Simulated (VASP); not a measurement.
# NaH: molecular dynamics with a monitored distance, by stops when the distance exceeds

NaH, Fm-3m (no. 225), 16 atoms in the cell. PBE, molecular dynamics; PAW potentials Na, H (PBE set).

| Stops when the distance exceeds (Å) | Largest distance met (Å) | Steps run | Mean temperature (K) | Time (s) |
|---|---|---|---|---|
| 2.586 | 2.599 | 7 | 550 | 18 |
| 3.904 | 2.880 | 80 | 425 | 180 |

Limits: row 1: 4 fs of 16 atoms are too short for converged averages; the distance is that to the nearest periodic copy, which so small a cell caps; row 2: 40 fs of 16 atoms are too short for converged averages.

## Input of the first row

INCAR:
```
SYSTEM = NaH
ALGO = Normal ; ANDERSEN_PROB = 0.05
EDIFF = 1E-5 ; ENCUT = 250
GGA = PE ; IBRION = 0
ISIF = 2 ; ISMEAR = 0
ISYM = 0 ; KPAR = 2
LASPH = .True. ; LCHARG = .False.
LREAL = Auto ; LWAVE = .False.
MDALGO = 1 ; NELM = 60
NELMIN = 4 ; NSW = 80
POTIM = 0.5 ; PREC = Normal
RANDOM_SEED = 152721 0 0 ; SIGMA = 0.05
TEBEG = 600 ; TEEND = 600
VALUE_MAX = 2.586 ; VALUE_MIN = 1.22
```

KPOINTS:
```
k-points
0
Monkhorst-Pack
  2 2 2
```

ICONST:
```
R 1 15 7
```

POSCAR:
```
NaH
1.0
    0.0000000000      4.8800000000      4.8800000000
    4.8800000000      0.0000000000      4.8800000000
    4.8800000000      4.8800000000      0.0000000000
Na H
8 8
Direct
    0.0000000000      0.0000000000      0.0000000000
    0.0000000000      0.0000000000      0.5000000000
    0.0000000000      0.5000000000      0.0000000000
    0.0000000000      0.5000000000      0.5000000000
    0.5000000000      0.0000000000      0.0000000000
    0.5000000000      0.0000000000      0.5000000000
    0.5000000000      0.5000000000      0.0000000000
    0.5000000000      0.5000000000      0.5000000000
    0.2500000000      0.2500000000      0.2500000000
    0.2500000000      0.2500000000      0.7500000000
    0.2500000000      0.7500000000      0.2500000000
    0.2500000000      0.7500000000      0.7500000000
    0.7500000000      0.2500000000      0.2500000000
    0.7500000000      0.2500000000      0.7500000000
    0.7500000000      0.7500000000      0.2500000000
    0.7500000000      0.7500000000      0.7500000000
```

Commands:
```
cat potpaw_PBE.64/Na/POTCAR potpaw_PBE.64/H/POTCAR > POTCAR
mpirun -np 2 vasp_std > vasp.out
```

Changes of the last row against the first:
```
- VALUE_MAX = 2.586
+ VALUE_MAX = 3.904
```

VASP 6.6.1 took 18 s on 2 cores (Intel Xeon 6975P-C (Granite Rapids)), a shared host.
